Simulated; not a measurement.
All numbers below come from DFT PBE, scalar-relativistic, plane waves, PAW. Cutoff 420 eV, Γ-centred meshes of about 0.25 Å⁻¹ or finer for metals and 0.3 Å⁻¹ for insulators (2π included), Gaussian smearing. No spin polarisation.

Temperature and zero-point effects are left out.

Compare these two cells of MgCd2Te3, each relaxed at this level.

A.

```yaml
crystal:
  lattice:
    - [-2.33040, 2.33040, 9.84085]
    - [2.33040, -2.33040, 9.84085]
    - [2.33040, 2.33040, -9.84085]
  atoms:
    - { symbol: Mg, position: [0.00000, 0.00000, 0.00000] }
    - { symbol: Cd, position: [0.33437, 0.33437, 0.00000] }
    - { symbol: Cd, position: [0.66563, 0.66563, 0.00000] }
    - { symbol: Te, position: [0.91918, 0.41918, 0.50000] }
    - { symbol: Te, position: [0.58082, 0.08082, 0.50000] }
    - { symbol: Te, position: [0.25000, 0.75000, 0.50000] }
```

B.

```yaml
crystal:
  lattice:
    - [4.65862, 0.00000, 0.00000]
    - [-2.32931, 4.03448, 0.00000]
    - [0.00000, 0.00000, 11.37312]
  atoms:
    - { symbol: Mg, position: [0.00000, 0.00000, 0.25157] }
    - { symbol: Cd, position: [0.66667, 0.33333, 0.91796] }
    - { symbol: Cd, position: [0.33333, 0.66667, 0.58125] }
    - { symbol: Te, position: [0.00000, 0.00000, 0.00352] }
    - { symbol: Te, position: [0.33333, 0.66667, 0.32909] }
    - { symbol: Te, position: [0.66667, 0.33333, 0.66660] }
```

Question: Which arrangement of the elements on these sites is preferred, and by what margin?

Answer: They are level within the accuracy (under 1 meV/atom apart). The two share one framework of sites and differ in which element sits where. A has Mg and Cd ordered on zinc blende sites, space group I-4m2 (No. 119), 35.6 Å³/atom and a gap of 1.10 eV on its mesh; B has Mg and Cd ordered on zinc blende sites, space group P3m1 (No. 156), 35.6 Å³/atom and a gap of 1.00 eV. Counting Te atoms around Cd and Mg (those within 1.25 times the shortest such distance or 1.15 times the sum of covalent radii), A and B both have Mg 4, Cd 4. Both come from trial cells of a structure search.

Spin–orbit coupling, which can matter for Te, is left out. Kohn–Sham gaps at this level usually fall short of measured ones. The missing spin–orbit coupling can work the other way here. With atoms moved at random, A and B came back.

Run times: of two of the runs behind this (PBE cell relaxation; inputs of 6 atoms), the shorter took 76 s of wall time and the longer 3 min, on one thread of Intel Xeon 6975P-C (Granite Rapids). Launch command: `dft run input.yaml --threads 1 --pin off --max-ram 2560MiB --backend cpu --events-out ev --progress --plain --runs-dir out`. The hosts were shared with other jobs. The program was a development build.
